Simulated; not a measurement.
Level of theory: DFT PBE, scalar-relativistic, plane waves, PAW. All cells share a 420 eV cutoff and Γ-centred k meshes spaced at most about 0.3 Å⁻¹ (about 0.25 or finer for metals, 2π included). No spin polarisation.

Each guess is relaxed in cell and atoms at zero pressure, on a coarse mesh first where it starts far from rest and then on a converged one. The steps can't lower the symmetry of the start, but it can rise. Energies are static (0 K, no zero-point motion).

Two unrelaxed guesses for CaInH3:

Guess 1.

```yaml
crystal:
  lattice:
    - [4.22244, 0.00000, 0.00000]
    - [0.00000, 4.22244, 0.00000]
    - [0.00000, 0.00000, 4.22244]
  atoms:
    - { symbol: Ca, position: [0.00000, 0.00000, 0.00000] }
    - { symbol: In, position: [0.50000, 0.50000, 0.50000] }
    - { symbol: H, position: [0.50000, 0.00000, 0.00000] }
    - { symbol: H, position: [0.00000, 0.50000, 0.00000] }
    - { symbol: H, position: [0.00000, 0.00000, 0.50000] }
```

Guess 2.

```yaml
crystal:
  lattice:
    - [6.58943, 0.00000, 0.00000]
    - [-3.29472, 5.70661, 0.00000]
    - [0.00000, 0.00000, 5.53512]
  atoms:
    - { symbol: Ca, position: [0.33333, 0.66667, 0.75000] }
    - { symbol: Ca, position: [0.66667, 0.33333, 0.25000] }
    - { symbol: In, position: [0.00000, 0.00000, 0.00000] }
    - { symbol: In, position: [0.00000, 0.00000, 0.50000] }
    - { symbol: H, position: [0.83333, 0.66667, 0.75000] }
    - { symbol: H, position: [0.33333, 0.16667, 0.75000] }
    - { symbol: H, position: [0.83333, 0.16667, 0.75000] }
    - { symbol: H, position: [0.16667, 0.33333, 0.25000] }
    - { symbol: H, position: [0.66667, 0.83333, 0.25000] }
    - { symbol: H, position: [0.16667, 0.83333, 0.25000] }
```

**Question.** Do they relax into the same structure? If not, which is lower?

**Answer.** No. Guess 1 ends lower, by 85 meV/atom. Guess 1: Pm-3m at 15.1 Å³/atom → Pm-3m (cubic perovskite type) at 16.6 Å³/atom; Guess 2: P6_3/mmc at 20.8 Å³/atom → P6_3/mmc at 14.0 Å³/atom. Counting H atoms around Ca and In (those within 1.25 times the shortest such distance or 1.15 times the sum of covalent radii; the shortest distance is added where it is long for a bond), the end of guess 1 has Ca 6, In 12 from 3.1 Å and the end of guess 2 has Ca 6, In 6. End of guess 1. Conventional cell: a = 4.365 Å. Ca has 6 H at 2.18 Å; around In lie 12 H at 3.09 Å (long contacts); H has 2 Ca at 2.18 Å, 4 In at 3.09 Å and 8 H at 3.09 Å. End of guess 2. Conventional cell: a = 4.809 Å, c = 7.010 Å. Ca is surrounded by 6 H at 2.41 Å and 6 In at 3.28 Å; In has 6 H at 2.21 Å and 6 Ca at 3.28 Å; around H lie 2 In at 2.21 Å, 2 H at 2.33 Å, 2 Ca at 2.41 Å and 2 H at 2.48 Å.

Ends held by symmetry can be saddle points. With hydrogen, zero-point motion can shift such differences by 10 meV/atom or more.
